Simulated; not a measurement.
## AlHO2: Electric field gradients

The cell is a COD entry, ions relaxed with PBE at fixed cell.

Space group Pnma (No. 62); a = 9.3900, b = 2.8330, c = 4.3740 Å.

| site | Wyckoff | site symmetry | x | y | z |
| --- | --- | --- | --- | --- | --- |
| Al | 4c | .m. | 0.8575 | 0.2500 | 0.0500 |
| H | 4c | .m. | 0.0934 | 0.2500 | 0.4157 |
| O9 | 4c | .m. | 0.1962 | 0.2500 | 0.7000 |
| O13 | 4c | .m. | 0.0552 | 0.2500 | 0.1979 |

One atom of each set is listed.

The numbers come from a DFT calculation (r2SCAN, plane waves and PAW, scalar-relativistic, 500 eV cutoff, Γ-centred 3×8×6 k-points, Fermi–Dirac smearing 0.02 eV).

V_zz is the principal component of the electric field gradient with the largest magnitude, η = (V_xx − V_yy)/V_zz and C_Q = eQV_zz/h.

Al-27: I = 5/2, Q = 146.6 mb; 2H: I = 1, Q = 2.858 mb; ¹⁷O: I = 5/2, Q = -25.58 mb. Nuclear quadrupole moments: year-2017 set (Pyykkö).

Problem. Which values are expected at the nuclei?

Solution. 

```
site  atoms                                              first shell  V_zz (10²¹ V/m²)     η  C_Q (MHz)
  Al      4                                       6 O at 1.86–1.97 Å              0.68  0.69       2.42
   H      4                        1 O at 1.02 Å; also 1 O at 1.57 Å              2.16  0.03      0.149
  O9      4             3 Al at 1.86–1.87 Å; also 3 H at 1.57–2.61 Å             -2.66  0.56       1.65
 O13      4  1 H at 1.02 Å, 3 Al at 1.96–1.97 Å; also 1 Al at 3.05 Å              7.94  0.12      -4.91
```

At H V_zz points along its bond to O (within 4°). At O9 V_zz stands upright on the plane through its three neighbours (within 5°). At O13 V_zz points along its shortest bond, to H (within 4°).

The largest force is 0.4 eV/Å, so the atoms aren't at the calculated equilibrium and relaxing them would move these values. With these PAW files V_zz is typically within 2 to 3 % of all-electron values, but misses above 10 % occur on Al.

Hardware: 1 thread of Arm Neoverse V2 (aarch64; 8 cores open to the job, memory cap 2.5 GiB, no GPU), a shared host with a load of 0.3 a core. Wall time 34 s, CPU time 34 s, peak memory 0.69 GiB.
